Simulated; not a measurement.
# Ti2SnO6: stable or not

The structure comes from a generated guess, relaxed at this level; another structure or a mixture of phases may lie lower.

Level of theory: DFT PBE, scalar-relativistic, plane waves, PAW. Settings of the last relaxation (9-atom cell): 420 eV, 6×6×4 k points, Gaussian smearing of 0.02 eV, no spin polarisation.

```cif
data_structure
_symmetry_space_group_name_H-M 'C2'
_symmetry_Int_Tables_number 5
_cell_length_a 10.0467
_cell_length_b 5.6629
_cell_length_c 6.2868
_cell_angle_alpha 90.000
_cell_angle_beta 90.634
_cell_angle_gamma 90.000
_cell_volume 357.66
loop_
_atom_site_label
_atom_site_type_symbol
_atom_site_symmetry_multiplicity
_atom_site_Wyckoff_symbol
_atom_site_fract_x
_atom_site_fract_y
_atom_site_fract_z
_atom_site_occupancy
Ti1 Ti 4 c 0.73433 0.26486 0.16350 1
Sn1 Sn 2 b 0.00000 0.47299 0.50000 1
O1 O 4 c 0.71613 0.55354 0.04077 1
O2 O 4 c 0.86177 0.27490 0.37036 1
O3 O 4 c 0.92208 0.67021 0.72173 1
```

Energies over the elements count from the elements' standard structures at the same level (O₂ as a molecule), with no fitted energy shifts. The references include grey tin.

Question: These tests were run: energy against the elements; random kick, then relaxation without symmetry; phonons on a 2×2×1 q mesh; elastic tensor. What do they show?

Answer:

```
                                         test                                                                                    result
                  energy against the elements                                                                            −2.437 eV/atom
random kick, then relaxation without symmetry                                                                                   returns
                    phonons on a 2×2×1 q mesh  no imaginary mode on the mesh, but the interpolation dips to 83i cm⁻¹ between its points
                               elastic tensor                                                                    least eigenvalue 6 GPa
```

It fails none of these tests outright. Other phases of the system weren't compared here, so this isn't yet thermodynamic stability. Undecided within the accuracy: phonons on a 2×2×1 q mesh.

The kick test ran on a coarse mesh. The run for the phonons used a 6×6×4 k mesh. The run for the elastic tensor used a 6×6×4 k mesh.

Wall time of the runs, where recorded: PBE single point (9 atoms), 28 s; PBE cell relaxation (2 runs, 9 atoms), 49 s to 6.4 min each; PBE phonon run, 26 min; PBE elastic-constant run (9 atoms), 31 min. They ran on 4 threads of Arm Neoverse V1. Launch command: `dft run input.yaml --threads 4 --pin off --max-ram 8192MiB --backend cpu --events-out ev --progress --plain --runs-dir out`. This isn't a like-for-like benchmark. The hosts were shared, so the times are rough. The program was a development build.
